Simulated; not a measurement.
Method: r2SCAN, with U_eff = 3.95 eV on W d (all-electron-ortho-atomic projectors), no spin polarisation; PAW, plane waves to 500 eV, 10×10×5 Γ-centred mesh, fermi-dirac occupations (width 0.1 eV), atoms fixed.

Computed maps in the lattice plane spanned by a (left to right, 3.77 Å, 11 points from zero) and b (bottom to top, 3.77 Å, 11 points from zero), 117° apart, at height 0.751 along c. The fields are smooth PAW ones with compensation charges, not the true ones near nuclei.

Valence density. Digits on a logarithmic scale: 0 up to 0.03 e/Å³, each further digit a factor of 1.6, 9 from 1.3 e/Å³ up:
```
33334677764
33345787654
33458999643
44589999644
66799998666
77899997777
87799877888
87666678858
76544678558
64434678888
53334678876
```

ELF. Ten even steps from '0' (0.02) to '9' (0.88):
```
10012456642
00111121111
11112332111
32124652122
64136741266
85235412898
96122129977
86111289404
74112697005
52112687457
21013689875
```

Question: The cell is NiWS. Which atoms lie within 0.2 Å of this plane, and where (fractions of a and b)?

Answer: Ni at (0.43, 0.57), S at (0.79, 0.21). The whole cell:
```
Ni W S
1.0
     1.97034    3.21205    0.00000
     1.97034   -3.21205    0.00000
     0.00000    0.00000   -7.73475
Ni W S
2 2 2
Direct
  0.43280 0.56720 0.75140
  0.56720 0.43280 0.25140
  0.99500 0.00500 0.50000
  0.00500 0.99500 0.00000
  0.78590 0.21410 0.75160
  0.21410 0.78590 0.25160
```

Origin: a known structure type with other elements, at an estimated volume, so it need not be a known compound. Caveats: no spin polarisation, so a magnetic state may lie lower; atoms or cell far from equilibrium.

Cost: the run behind this (6 atoms in its input) took 2.6 min (wall time) on one thread of Intel Xeon 6975P-C (Granite Rapids), with a peak memory of 1.2 GiB. Launch command: `dft run input.yaml --threads 1 --pin off --max-ram 2560MiB --backend cpu --events-out ev --progress --plain --runs-dir out`. The host was shared with other jobs. The program was a development build.
